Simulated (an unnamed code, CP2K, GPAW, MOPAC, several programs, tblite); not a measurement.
What each method gives for SnCl2 (3R-MoS2 type)

SnCl2 (3R-MoS2 type), relaxed with r2SCAN+rVV10 in the unnamed code, was computed with several methods. The symmetry is R3m (No. 160, trigonal); conventional cell a = 4.008 Å, c = 18.732 Å, 28.95 Å³ an atom. Around Sn lie 6 Cl at 2.87 Å; around Cl lie 3 Sn at 2.87 Å. Spin-unpolarised throughout. Whether this structure exists isn't addressed.

```
Sn Cl
1.0
     2.00393    1.15697    6.24385
    -2.00393    1.15697    6.24385
     0.00000   -2.31394    6.24385
Sn Cl
1 2
Cartesian
  0.0000 0.0000 0.0016
  0.0000 0.0000 7.9443
  0.0000 0.0000 4.5419
```

Gaps and times are for a single point on this cell; volume and bulk modulus come from each method's own relaxation or energy curve at fixed shape, which is too stiff where a cell has free coordinates or axes. Times are rough, from shared hosts (Arm Neoverse V1), and each method has its own mesh and cell size. A double dagger marks a value from a curve with shape and coordinates held. PM6 (MOPAC), PM7 (MOPAC), GFN1-xTB (tblite), GFN2-xTB (tblite) treat a cluster of cells at its zone centre, which samples few k points: where these miss a band edge, the gap comes out too large for that reason alone. Gaps from k meshes are read at a limited set of points (mesh, symmetry points, PBE's band edges), so each method's own least gap may be somewhat smaller. xTB and the PM methods were fitted mostly to molecules, and can miss a solid's gap by electronvolts. Minimal bases can be far off for gaps. Curves at held shape can't give the bulk modulus of a layered or molecular crystal, so none is listed. GLLB-SC's gap includes the derivative discontinuity. d marks a direct gap, i an indirect one (no mark: not told apart), a dash a value that wasn't computed or didn't pass its checks.

```
                              method              kind  gap (eV)  own volume (Å³/atom)  bulk modulus (GPa)  atoms computed  processor time
light PBE (260 eV and a coarse mesh)  light plane-wave    2.49 i                     –                   –               3           1.9 s
                   GFN1-xTB (tblite)     tight binding      4.56                     –                   –              81               –
              PBE/single zeta (GPAW)       small basis    2.54 i                     –                   –               3               –
                   GFN2-xTB (tblite)     tight binding      4.32                     –                   –              81               –
                         PM7 (MOPAC)    semi-empirical      7.06                     –                   –              81               –
                      PBE/SZV (CP2K)       small basis    2.64 i                     –                   –               3               –
                                 PBE         semilocal    2.48 i                     –                   –               3            14 s
                         PM6 (MOPAC)    semi-empirical      6.66                     –                   –              81               –
                     PBE/DZVP (CP2K)       small basis    2.41 i                30.90‡                   –               3               –
                              r2SCAN         semilocal    2.69 i                     –                   –               3            30 s
                      GLLB-SC (GPAW)   model potential      4.10                     –                   –               3               –
```

Against r2SCAN (2.69 eV) and with closed or daggered gaps left aside, the nearest gap at the points sampled is that of PBE/SZV (CP2K) (-0.05 eV) and the farthest that of PM7 (MOPAC) (+4.37 eV). r2SCAN is only a yardstick of convenience: semilocal gaps usually lie below measured ones, which GLLB-SC and hybrids aim to mend.

Spin-orbit coupling is left out, which matters wherever the heavy atoms make up the band edges.
